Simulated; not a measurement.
All numbers below come from DFT PBE, scalar-relativistic, plane waves, PAW. Several structures of Al2Pt were relaxed, and the powder pattern of one of them was computed from 10° to 70° in 2θ (λ = 1.5406 Å; lines under 1 % are left out).

Cu Kα1 powder pattern (kinematic, no thermal factors).
| 2θ (°) | relative intensity |
| --- | --- |
| 23.07 | 100 |
| 32.59 | 10 |
| 40.31 | 85 |
| 40.53 | 53 |
| 47.15 | 16 |
| 52.94 | 16 |
| 58.49 | 29 |
| 63.88 | 13 |
| 68.28 | 4 |

Question: Which structure gives it?
A.

```cif
data_structure
_symmetry_space_group_name_H-M 'P6/mmm'
_symmetry_Int_Tables_number 191
_cell_length_a 4.4483
_cell_length_b 4.4483
_cell_length_c 2.7450
_cell_angle_alpha 90.000
_cell_angle_beta 90.000
_cell_angle_gamma 120.000
_cell_volume 47.04
loop_
_atom_site_label
_atom_site_type_symbol
_atom_site_symmetry_multiplicity
_atom_site_Wyckoff_symbol
_atom_site_fract_x
_atom_site_fract_y
_atom_site_fract_z
_atom_site_occupancy
Al1 Al 2 d 0.33333 0.66667 0.50000 1
Pt1 Pt 1 a 0.00000 0.00000 0.00000 1
```

B.

```cif
data_structure
_symmetry_space_group_name_H-M 'P4mm'
_symmetry_Int_Tables_number 99
_cell_length_a 2.8882
_cell_length_b 2.8882
_cell_length_c 6.0242
_cell_angle_alpha 90.000
_cell_angle_beta 90.000
_cell_angle_gamma 90.000
_cell_volume 50.25
loop_
_atom_site_label
_atom_site_type_symbol
_atom_site_symmetry_multiplicity
_atom_site_Wyckoff_symbol
_atom_site_fract_x
_atom_site_fract_y
_atom_site_fract_z
_atom_site_occupancy
Al1 Al 1 a 0.00000 0.00000 0.73958 1
Al2 Al 1 b 0.50000 0.50000 0.07006 1
Pt1 Pt 1 b 0.50000 0.50000 0.48176 1
```

C.

```cif
data_structure
_symmetry_space_group_name_H-M 'P-62m'
_symmetry_Int_Tables_number 189
_cell_length_a 5.0133
_cell_length_b 5.0133
_cell_length_c 4.2366
_cell_angle_alpha 90.000
_cell_angle_beta 90.000
_cell_angle_gamma 120.000
_cell_volume 92.22
loop_
_atom_site_label
_atom_site_type_symbol
_atom_site_symmetry_multiplicity
_atom_site_Wyckoff_symbol
_atom_site_fract_x
_atom_site_fract_y
_atom_site_fract_z
_atom_site_occupancy
Al1 Al 3 g 0.35419 0.00000 0.50000 1
Al2 Al 1 a 0.00000 0.00000 0.00000 1
Pt1 Pt 2 c 0.33333 0.66667 0.00000 1
```

Answer: A. Its strongest line, at 2θ = 23.07°, has d = λ/(2 sin θ) = 3.852 Å and is the (1 0 0) reflection of the conventional P6/mmm cell with a = 4.448 Å, c = 2.745 Å. The others have their strongest lines at 14.7° (B); 41.8° (C).

The cells needn't be stable.
